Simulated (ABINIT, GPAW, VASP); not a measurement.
**TiTe: programs and potentials compared**

```
CELL_PARAMETERS angstrom
0.00000 3.31060 3.31060
3.31060 0.00000 3.31060
3.31060 3.31060 0.00000
ATOMIC_POSITIONS crystal
Ti 0.00225 0.99972 0.00133
Te 0.24334 0.24274 0.26456
```

The cell comes from a database or a generator and needn't be the stable form of this composition.

Atoms were shifted at random by some hundredths of an Å from the given cell, which wasn't relaxed again for these runs.

Alike in all runs: task single point; functional PBE; k mesh 7 × 7 × 7; occupations fermi-dirac, width 0.05 eV; no spin polarisation; no spin-orbit coupling. Pressure is positive in compression and, in plane waves, holds the error of the finite cutoff.

```tsv
program and potentials	plane-wave cutoff (eV)	notes	pressure (GPa)	largest force (eV/Å)	energy over the undisturbed cell (meV/atom)
ABINIT, JTH PAW PBE v2.0	408	-	-6.09	0.230	3.29
GPAW, GPAW PAW data sets (gpaw-data 1.2.1)	600	-	-6.46	0.223	3.17
VASP, PBE PAW files Te, Ti_sv, 520 eV	520	-	-6.17	0.224	-
```

Force on atom 1 (Ti), eV/Å:

```
                    program and potentials      x      y       z
                  ABINIT, JTH PAW PBE v2.0  0.088  0.067  -0.202
GPAW, GPAW PAW data sets (gpaw-data 1.2.1)  0.085  0.065  -0.195
     VASP, PBE PAW files Te, Ti_sv, 520 eV  0.085  0.066  -0.197
```

The pressure spans -6.46 (GPAW, GPAW PAW data sets (gpaw-data 1.2.1)) to -6.09 GPa (ABINIT, JTH PAW PBE v2.0).

The functional is the same throughout but for its coding, so the spread measures potentials, basis and numerics; runs on potential files found faulty are left out.

Wall times with 2 atoms in the input: PBE single point in GPAW, 2.8 min on one thread of Arm Neoverse V1. The times give a sense of scale. The hosts were shared with other jobs.
